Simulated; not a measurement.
The cell is B₄SbN₃ as one 8-atom ordering (Amm2) on the zincblende lattice (it has left that coordination); cell and atoms were relaxed with r2SCAN. Space group Amm2 (No. 38), orthorhombic; conventional cell a = 2.639 Å, b = 7.579 Å, c = 8.805 Å, 11.01 Å³ an atom. Around N lie 2 B at 1.32 Å; around N lie 3 B at 1.46–1.51 Å; around Sb lie 4 B at 2.31–2.45 Å and 2 Sb at 2.64 Å; around B lie 2 N at 1.32 Å; around B lie 2 N at 1.46 Å and 1 Sb at 2.31 Å; around B lie 2 N at 1.51 Å and 2 Sb at 2.45 Å.

```cif
data_structure
_symmetry_space_group_name_H-M 'P 1'
_symmetry_Int_Tables_number 1
_cell_length_a 2.6389
_cell_length_b 5.8089
_cell_length_c 5.8089
_cell_angle_alpha 81.442
_cell_angle_beta 90.000
_cell_angle_gamma 90.000
_cell_volume 88.05
loop_
_atom_site_label
_atom_site_type_symbol
_atom_site_fract_x
_atom_site_fract_y
_atom_site_fract_z
_atom_site_occupancy
N1 N 0.00000 0.92244 0.92244 1
N2 N 0.50000 0.05165 0.39595 1
N3 N 0.50000 0.39595 0.05165 1
Sb1 Sb 0.00000 0.54389 0.54389 1
B1 B 0.50000 0.91388 0.91388 1
B2 B 0.00000 0.94148 0.42086 1
B3 B 0.00000 0.42086 0.94148 1
B4 B 0.50000 0.30984 0.30984 1
```

The questions ask for values computed with a plane-wave code on this geometry. Non-magnetic throughout. Whether this structure exists isn't addressed.

**Question.** Is there a gap with PBE, and of what kind?

**Answer.** With PBE the bands overlap by 1.73 eV (counted from 1, band 21 peaks at Σ₀–Γ (0.20 of the way from Σ₀) and band 22 bottoms out at T–Y (0.10 of the way from T)): no gap.

**Question.** Estimate the gap with PBE+SOC on 10×4×4.

**Answer.** PBE+SOC gives no gap: the lowest nominally empty band dips 1.74 eV below the top of the last filled one (its bottom at T–Y (0.10 of the way from T), the top at Σ₀–Γ (0.20 of the way from Σ₀)), so the cell is a metal or semimetal at this level.

**Question.** How does the gap change from PBE to r2SCAN (10×4×4)?

**Answer.** With r2SCAN the bands overlap by 1.74 eV (counted from 1, band 21 peaks at Σ₀–Γ (0.20 of the way from Σ₀) and band 22 bottoms out at T): no gap.

Only the levels marked +SOC include spin-orbit coupling.

Where an edge lies off the special points, it is a point of the mesh or the k point where a search put PBE's edge or least direct gap, reused for the other functionals, whose own edges may lie a little apart; PBE's own value is read along its path and can be a few hundredths of an eV high.

Cost: 5 timed runs behind this (inputs of 8 atoms) took 6.9 s to 2.3 min of wall time each (median 29 s), on 4 threads of Arm Neoverse V1. Of these: PBE band structure, 6.9 s; r2SCAN single point, 9.7 s; r2SCAN relaxation, 40 s; PBE relaxation, 2.3 min. Launch command: `dft run input.yaml --threads 4 --pin off --max-ram 6451MiB --backend cpu --events-out ev --progress --plain --runs-dir out`. The times give a sense of scale, and aren't a controlled comparison. The hosts were shared, and the program was a development build.
